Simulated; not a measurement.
The elements of this relaxed trial crystal are hidden behind letters.

```
lattice vectors (Å)
   4.2048    0.0000    0.0000
  -2.1024    3.6415    0.0000
   0.0000    0.0000   20.5213
fractional positions
X 0.3333 0.6667 0.9991
X 0.3333 0.6667 0.6668
X 0.6667 0.3333 0.1651
X 0.6667 0.3333 0.5006
X 0.6667 0.3333 0.8329
Z 0.3333 0.6667 0.3337
Q 0.3333 0.6667 0.1244
Q 0.3333 0.6667 0.4602
Q 0.3333 0.6667 0.7922
Q 0.6667 0.3333 0.2906
Q 0.6667 0.3333 0.6261
Q 0.6667 0.3333 0.9583
```

The calculation used DFT PBE, scalar-relativistic, plane waves, PAW. Settings of the last relaxation (12-atom cell): 420 eV, 6×6×2 k points, Gaussian smearing of 0.02 eV, no spin polarisation.

| Property | Result |
| --- | --- |
| Space group | P3m1 (No. 156) |
| Conventional cell | a = 4.205 Å, c = 20.521 Å |
| Volume per atom | 26.19 Å³ |
| Density | 5.05 g/cm³ |
| Energy over the elements | −0.573 eV/atom |
| Gap on the 6×6×2 mesh of the 12-atom cell | 0.63 eV |

Energies are uncorrected and count from the elements' standard states at the same level.

Problem. X is a d-block element of period 5, Z is a d-block element of period 6 and Q is a p-block element of period 3. Which elements are they?

Solution. X = Cd, Z = Hg, Q = S, so the formula is Cd5HgS6. Density times volume gives a mean mass of 5.05 × 26.19/1.6605 = 79.7 u per atom, and this set has 79.6 u. Cd on its first site has 4 S at 2.57 Å; Hg is surrounded by 4 S at 2.58–2.59 Å; around S on its first site lie 4 Cd at 2.57 Å; 9 more sites not described. Other sets within the hints have nearly the same mass, so mass alone doesn't settle it; this one was computed.

Spin–orbit coupling, which can matter for Hg, is left out. Kohn–Sham gaps at this level usually fall short of measured ones. The missing spin–orbit coupling can work the other way here. A later test with randomly moved atoms came back to the same energy, though modes that don't fit the test's cell weren't probed.

Wall-clock times with 12 atoms in the input, where recorded: PBE single point, 26 s; PBE cell relaxation (2 runs), 2.2 to 4.5 min each. They ran on one thread of Intel Xeon at 2.5 GHz (Skylake/Cascade Lake). Launch command: `dft run input.yaml --threads 1 --pin off --max-ram 2560MiB --backend cpu --events-out ev --progress --plain --runs-dir out`. Each time covers all that its run computed. The hosts were shared, so the times are rough. The program was a development build.
